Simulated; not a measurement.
Method: DFT PBE, scalar-relativistic, plane waves, PAW. All cells share a 420 eV cutoff and Γ-centred k meshes spaced at most about 0.3 Å⁻¹ (about 0.25 or finer for metals, 2π included). No spin polarisation.

Each guess is relaxed in cell and atoms at zero pressure, on a coarse mesh first where it starts far from rest and then on a converged one. The steps can't lower the symmetry of the start, but it can rise. Energies are static (0 K, no zero-point motion).

Two unrelaxed guesses for La2LuN3:

A.

```cif
data_structure
_symmetry_space_group_name_H-M 'P6/mmm'
_symmetry_Int_Tables_number 191
_cell_length_a 5.6548
_cell_length_b 5.6548
_cell_length_c 4.3392
_cell_angle_alpha 90.000
_cell_angle_beta 90.000
_cell_angle_gamma 120.000
_cell_volume 120.16
loop_
_atom_site_label
_atom_site_type_symbol
_atom_site_symmetry_multiplicity
_atom_site_Wyckoff_symbol
_atom_site_fract_x
_atom_site_fract_y
_atom_site_fract_z
_atom_site_occupancy
La1 La 2 c 0.33333 0.66667 0.00000 1
Lu1 Lu 1 a 0.00000 0.00000 0.00000 1
N1 N 3 g 0.50000 0.00000 0.50000 1
```

B.

```cif
data_structure
_symmetry_space_group_name_H-M 'Cmmm'
_symmetry_Int_Tables_number 65
_cell_length_a 6.3912
_cell_length_b 9.7461
_cell_length_c 3.1809
_cell_angle_alpha 90.000
_cell_angle_beta 90.000
_cell_angle_gamma 90.000
_cell_volume 198.14
loop_
_atom_site_label
_atom_site_type_symbol
_atom_site_symmetry_multiplicity
_atom_site_Wyckoff_symbol
_atom_site_fract_x
_atom_site_fract_y
_atom_site_fract_z
_atom_site_occupancy
La1 La 4 i 0.50000 0.28437 0.00000 1
Lu1 Lu 2 b 0.50000 0.00000 0.00000 1
N1 N 2 a 0.00000 0.00000 0.00000 1
N2 N 4 f 0.25000 0.75000 0.50000 1
```

Question: Do they relax into the same structure? If not, which is lower?

Answer: No. B ends lower, by 181 meV/atom. A: P6/mmm at 20.0 Å³/atom → P6/mmm at 20.0 Å³/atom; B: Cmmm at 16.5 Å³/atom → Cmmm at 21.2 Å³/atom. Counting N atoms around La and Lu (those within 1.25 times the shortest such distance or 1.15 times the sum of covalent radii; the shortest distance is added where it is long for a bond), the end of A has La 6, Lu 12 from 3.6 Å and the end of B has La 5, Lu 2. End of A. Conventional cell: a = 6.461 Å, c = 3.321 Å. Around La lie 6 N at 2.50 Å, 2 La at 3.32 Å, 3 Lu at 3.73 Å and 3 La at 3.73 Å; Lu has 2 Lu at 3.32 Å, 12 N at 3.63 Å and 6 La at 3.73 Å; around N lie 4 La at 2.50 Å, 6 N at 3.23–3.32 Å and 4 Lu at 3.63 Å. End of B. Conventional cell: a = 4.499 Å, b = 15.846 Å, c = 3.564 Å. La has 5 N at 2.49–2.63 Å and 2 Lu at 3.46 Å; Lu is surrounded by 2 N at 2.25 Å and 4 La at 3.46 Å; N on a site of symmetry mmm has 2 Lu at 2.25 Å and 2 La at 2.63 Å; 1 more site not described.

Ends held by symmetry can be saddle points. Neither end is the lowest form computed: that has La and Lu ordered on rock salt sites, space group P-3m1 (No. 164) and lies 1.06 eV/atom below the better end. Some candidate types were left out of the draw beforehand, so a known form may be missing.
